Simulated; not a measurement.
**Two states of Sr$_{2}$MnMoO$_{6}$**

```xyz
20
Lattice="4.0381 4.0381 8.0762 8.0762 4.0381 4.0381 4.0381 8.0762 4.0381" Properties=species:S:1:pos:R:3 pbc="T T T"
Mn    0.0000    0.0000    0.0000
Mn    8.0762    8.0762    8.0762
O    10.2107    8.0762    8.0762
O    10.2107   12.1143   12.1143
O     8.0762   10.2107    8.0762
O    12.1143   10.2107   12.1143
O     5.9416    4.0381    4.0381
O     5.9416    8.0762    8.0762
O     4.0381    5.9416    4.0381
O     8.0762    5.9416    8.0762
O    12.1143   12.1143   10.2107
O     8.0762    8.0762   10.2107
O     8.0762    8.0762    5.9416
O     4.0381    4.0381    5.9416
Mo    4.0381    4.0381    4.0381
Mo   12.1143   12.1143   12.1143
Sr    2.0190    2.0190    2.0190
Sr   10.0952   10.0952   10.0952
Sr    6.0571    6.0571    6.0571
Sr   14.1333   14.1333   14.1333
```

The numbers come from plane-wave PAW DFT: PBE, with U_eff = 4.33 eV on Mn d (all-electron-ortho-atomic projectors), 420 eV, 4×4×4 (shifted by 0.5, 0.5, 0.5 steps) k points, fermi-dirac occupations (width 0.0105 eV). Nothing was relaxed.

State A: Mn1 up, Mn2 up (collinear spin). State B: Mn1 up, Mn2 down (collinear spin).

Compare the two self-consistent states.

State B is lower by 1.4 meV an atom at zero smearing.

```tsv
state	free energy (meV/atom)	largest moment in a small sphere (μB)	net moment (μB/cell)	gap on mesh (eV)	pressure (GPa)	largest force (eV/Å)
A	1.4	4.16	10.00	0.90	3.2	0.48
B	0.0	4.16	0.00	1.51	3.1	0.51
```

Origin: a known structure type with other elements, at an estimated volume, so it need not be a known compound. Caveats: an odd or shifted mesh can miss the band edges, so this level's true gap may be smaller.

Cost: of two timed runs behind this (inputs of 20 atoms), the shorter took 64 s of wall time and the longer 72 s, on 4 threads (processor not recorded). The program was a development build.
